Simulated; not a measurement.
## SrTe: pressure against volume per atom

Results calculated with an electronic-structure code, not measured. Density functional stress and forces at fixed atoms, pressure and stress positive in compression, spin-unpolarised plane waves.

Cell of the first row (space group F-43m, No. 216):
```
cell vectors (Å)
   0.0000     3.5274     3.5274
   3.5274     0.0000     3.5274
   3.5274     3.5274     0.0000
atoms (fractions of the cell vectors)
Sr  0.00000  0.00000  0.00000
Te  0.25000  0.25000  0.25000
```

Settings of every row: periodic directions 3; functional r2SCAN; spin orbit no; potentials PAW; wave cutoff 500 eV; k mesh 6x6x6; smearing width 0 eV.

Limits: no spin-orbit coupling, which can matter with elements this heavy; the cell comes from a prototype or a list of computed structures and needn't be the stable phase.

```csv
row,volume per atom (Å³),pressure (GPa)
1,43.89,5.17
2,44.309,4.78
3,47.371,2.36
4,48.924,1.39
5,49.389,1.12
6,51.68,?
7,54.36,-1.06
8,58.267,-2.16
```

Question: what pressure should row 6 give?

Worked fit of pressure. Take u = (V_r/V)^(2/3) − 1 with V_r = 48.924 Å³ an atom, which is twice the finite (Eulerian) strain; such expansions in the strain, on which the Birch-Murnaghan equation of state is built, carry the rest volume and the bulk modulus. The shown rows have u = 0.07507, 0.06828, 0.02174, 0, -0.00629, -0.06783, -0.10998. Least squares give pressure = 1.387 + 42.616 × u + 99.93 × u² + 51.5 × u³ GPa; a parabola predicts inner rows, each left out in turn, worse (root mean square 0.011 against 0.0031 GPa). All shown rows lie on it to the printed digit. The pressure vanishes at u = -0.0354, or V = 51.64 Å³ an atom, and there the bulk modulus with atoms relaxed is B = −V dP/dV = (2/3)(1 + u) dP/du = 23 GPa. The withheld row has u = -0.03588, so the fit gives 1.387 + 42.616 × (-0.03588) + 99.93 × (-0.03588)² + 51.5 × (-0.03588)³ = -0.02 GPa.

The calculation gave -0.01 GPa. The fit lies 0.01 GPa (0.14 % of the column's range) below it, one unit of the last digit.

Time and hardware: 8 timed runs behind this (r2SCAN single point; inputs of 2 atoms) took 2.3 to 6.8 s of wall time each (median 2.7 s), on 4 threads of Arm Neoverse V1 (where recorded). Launch command of the longest: `dft run input.yaml --threads 4 --pin off --max-ram 3686MiB --backend cpu --events-out ev --progress --plain --runs-dir out`. Some hosts were shared with other jobs. The program was a development build.
